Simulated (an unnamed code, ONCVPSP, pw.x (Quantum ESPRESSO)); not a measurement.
# Si (Z = 14): does the ONCV potential hold in the solid?

```json
{
 "Element": "Si",
 "Generator": "ONCVPSP 4.0.1.1 (patched build)",
 "Type": "optimised norm-conserving Vanderbilt (ONCV)",
 "Functional": "PBE",
 "Relativity": "scalar-relativistic",
 "Frozen core": "[Ne]",
 "Valence charge": "4",
 "Reference configuration": "3s2 3p2",
 "Partial waves": "3s: rc 1.70 bohr, ncon 4, nbas 9, qcut 4.7 1/bohr, 2 projectors, debl 1.2 Ha; 3p: rc 2.15 bohr, ncon 4, nbas 9, qcut 3.7 1/bohr, 1 projector; d scattering state at 0.26 Ha: rc 2.10 bohr, ncon 3, nbas 6, qcut 4.7 1/bohr, 2 projectors, debl 2 Ha",
 "Local potential": "polynomial inside 1.70 bohr (lpopt 3, dvloc0 1 Ha)",
 "Core correction": "Teter function fitted to the true core (icmod 2), fcfact 0.4"
}
```

Crystal test: diamond Si in pw.x 7.5, no spin, 8³ k-points, Fermi–Dirac smearing 0.01 Ry, cutoffs 50/200 Ry. The lattice is a test structure that the element need not adopt, and mesh and smearing are coarse.

pw.x input:

```
&control
  calculation='scf', prefix='x', pseudo_dir='./', outdir='./tmp', tstress=.true., disk_io='none'
/
&system
  ibrav=0, nat=2, ntyp=1, ecutwfc=50, ecutrho=200, nbnd=11,
  occupations='smearing', smearing='fd', degauss=0.01
/
&electrons
  conv_thr=1e-09, mixing_beta=0.4, electron_maxstep=70
/
ATOMIC_SPECIES
Si 1.0 Si.UPF
CELL_PARAMETERS angstrom
  0.00000000 2.73520428 2.73520428
  2.73520428 0.00000000 2.73520428
  2.73520428 2.73520428 0.00000000
ATOMIC_POSITIONS crystal
Si 0.0000 0.0000 0.0000
Si 0.2500 0.2500 0.2500
K_POINTS automatic
8 8 8 0 0 0
```

```bash
pw.x < Si.scf.in > Si.scf.out
```

Q: How does the run end?

A: It converges; the pressure is -0.47 GPa against -0.05 GPa from all-electron LAPW.  The log shows:

```
     number of electrons       =         8.00
     number of Kohn-Sham states=           11
     kinetic-energy cutoff     =      50.0000  Ry
     charge density cutoff     =     200.0000  Ry
     scf convergence threshold =      1.0E-09
     Exchange-correlation= PBE
     number of k points=    29  Fermi-Dirac smearing, width (Ry)=  0.0100
     iteration #  1     ecut=    50.00 Ry     beta= 0.40
     total energy              =     -19.65516322 Ry
     estimated scf accuracy    <       0.05514481 Ry
     iteration #  2     ecut=    50.00 Ry     beta= 0.40
     total energy              =     -19.65263782 Ry
     estimated scf accuracy    <       0.01559910 Ry
     iteration #  3     ecut=    50.00 Ry     beta= 0.40
     total energy              =     -19.65330318 Ry
     estimated scf accuracy    <       0.00019862 Ry
     iteration #  4     ecut=    50.00 Ry     beta= 0.40
     total energy              =     -19.65331577 Ry
     estimated scf accuracy    <       0.00000140 Ry
     iteration #  5     ecut=    50.00 Ry     beta= 0.40
     total energy              =     -19.65331630 Ry
     estimated scf accuracy    <       0.00000009 Ry
     iteration #  6     ecut=    50.00 Ry     beta= 0.40
     total energy              =     -19.65331632 Ry
     estimated scf accuracy    <          2.9E-09 Ry
     iteration #  7     ecut=    50.00 Ry     beta= 0.40
     the Fermi energy is     6.2718 ev
!    total energy              =     -19.65331632 Ry
     estimated scf accuracy    <          3.0E-10 Ry
     smearing contrib. (-TS)   =      -0.00026858 Ry
     The total energy is F=E-TS. E is the sum of the following terms:
     one-electron contribution =       4.82920988 Ry
     hartree contribution      =       1.11707947 Ry
     xc contribution           =      -8.92448299 Ry
     ewald contribution        =     -16.67485410 Ry
     convergence has been achieved in   7 iterations
          total   stress  (Ry/bohr**3)                   (kbar)     P=       -4.71
     Message from routine punch:
     Nothing written, as per user request (disk_io='none')
```

Cost: one of the runs behind this, made with ONCVPSP, took 4 s of wall time on one thread of Arm Neoverse N1. Command: `oncvpsp.x < Si.dat > Si.out`. The host was shared with other jobs, which can slow a run.
